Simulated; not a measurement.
Computed with an electronic-structure code, DFT PBE, scalar-relativistic, plane waves, PAW. All cells share a 420 eV cutoff and Γ-centred k meshes spaced at most about 0.3 Å⁻¹ (about 0.25 or finer for metals, 2π included). No spin polarisation.

Each guess is relaxed in cell and atoms at zero pressure, on a coarse mesh first where it starts far from rest and then on a converged one. The steps can't lower the symmetry of the start, but it can rise. Energies are static (0 K, no zero-point motion).

Two unrelaxed guesses for Al2B2N:

Guess 1.

```xyz
5
Lattice="-2.3431 2.3431 2.9801 2.3431 -2.3431 2.9801 2.3431 2.3431 -2.9801" Properties=species:S:1:pos:R:3 pbc="T T T"
Al    0.0000    2.3431    1.4901
Al    2.3431    0.0000    1.4901
B     0.0000    0.0000    0.9836
B     0.0000    0.0000    4.9766
N     0.0000    0.0000    2.9801
```

Guess 2.

```xyz
5
Lattice="3.0451 0.0000 0.0000 0.0000 3.0451 0.0000 0.0000 0.0000 6.4388" Properties=species:S:1:pos:R:3 pbc="T T T"
Al    1.5226    1.5226    0.9224
Al    1.5226    1.5226    5.5164
B     1.5226    0.0000    0.0000
B     0.0000    1.5226    0.0000
N     0.0000    0.0000    3.2194
```

Question: Do they relax into the same structure? If not, which is lower?

Answer: No. Guess 1 ends lower, by 0.31 eV/atom. Guess 1: I4/mmm at 13.1 Å³/atom → I4/mmm at 15.2 Å³/atom; Guess 2: P4/mmm at 11.9 Å³/atom → P4/mmm at 9.0 Å³/atom. Counting B or N atoms around Al (for each partner element, those within 1.25 times its shortest distance or 1.15 times the sum of covalent radii, where it is the nearest in units of that sum or under 1.3), the end of guess 1 has Al 4 and the end of guess 2 has Al 8. The end of guess 2 holds B–B nets (shortest 1.93 Å); in the end of guess 1 the shortest B–B distance is 2.72 Å. End of guess 1. Conventional cell: a = 3.857 Å, c = 10.189 Å. Around Al lie 4 B at 2.27 Å; B is surrounded by 1 N at 1.36 Å and 4 Al at 2.27 Å; N is surrounded by 2 B at 1.36 Å. End of guess 2. Conventional cell: a = 2.732 Å, c = 6.047 Å. Al is surrounded by 4 B at 2.25 Å, 4 N at 2.29 Å, 1 Al at 2.48 Å and 4 Al at 2.73 Å; around B lie 4 B at 1.93 Å and 4 Al at 2.25 Å; N is surrounded by 8 Al at 2.29 Å and 4 N at 2.73 Å.

Ends held by symmetry can be saddle points. Neither end is the lowest form computed: that has space group P-3m1 (No. 164) and lies 0.45 eV/atom below the better end. Even the lowest of the cells shown lies +0.10 eV/atom against the elements. Some candidate types were left out of the draw beforehand, so a known form may be missing.
